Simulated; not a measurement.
All numbers below come from DFT PBE, scalar-relativistic, plane waves, PAW. All cells share a 420 eV cutoff and Γ-centred k meshes spaced at most about 0.3 Å⁻¹ (about 0.25 or finer for metals, 2π included). No spin polarisation.

These are static total energies at zero pressure.

Two forms of Bi2TeO3 were relaxed alike.

A.

```xyz
6
Lattice="6.5135 0.0000 0.0000 -3.2568 5.6409 0.0000 0.0000 0.0000 8.6900" Properties=species:S:1:pos:R:3 pbc="T T T"
Bi    0.0000    0.0000    1.4192
Bi    0.0000    0.0000    7.2708
Te    0.0000    0.0000    4.3450
O     1.5817    0.0000    0.0000
O    -0.7909    1.3698    0.0000
O     2.4659    4.2711    0.0000
```

B.

```xyz
6
Lattice="3.5668 0.0000 0.0000 -1.7834 3.0889 0.0000 0.0000 0.0000 13.2580" Properties=species:S:1:pos:R:3 pbc="T T T"
Bi    0.0000    2.0593    8.2671
Bi    1.7834    1.0296    4.9909
Te    0.0000    0.0000    0.0000
O     0.0000    0.0000    6.6290
O     0.0000    2.0593    4.0305
O     1.7834    1.0296    9.2275
```

Question: Which is lower in energy, and by how much?

Answer: B is lower, by 0.42 eV/atom. A has space group P-62m (No. 189), 53.2 Å³/atom and a gap of 0.98 eV on its mesh; B has space group P-3m1 (No. 164), 24.3 Å³/atom and no gap. Counting O or Te atoms around Bi (for each partner element, those within 1.25 times its shortest distance or 1.15 times the sum of covalent radii, where it is the nearest in units of that sum or under 1.3; a plus sign parts groups by distance over the sum of covalent radii), A has Bi 4 and B has Bi 3+3. In A, Bi has 3 O at 2.13 Å, 1 Bi at 2.84 Å and 1 Te at 2.93 Å; around Te lie 2 Bi at 2.93 Å; O has 2 Bi at 2.13 Å and 2 O at 2.74 Å. In B, Bi is surrounded by 3 O at 2.27 Å and 3 O at 2.63 Å; Te is surrounded by 6 Te at 3.57 Å; O on a site of symmetry -3m has 6 Bi at 2.63 Å; 1 more site not described. Both come from invented guesses.

No dispersion correction is applied, so the spacing and binding between layers, chains or molecules are poorly described (P-62m, P-3m1), and this can change margins and order among such cells. These runs have no spin–orbit coupling, which can matter for Bi and Te. Kohn–Sham gaps at this level usually fall short of measured ones. The missing spin–orbit coupling can work the other way here. Cells relaxed within their symmetry can be saddle points.
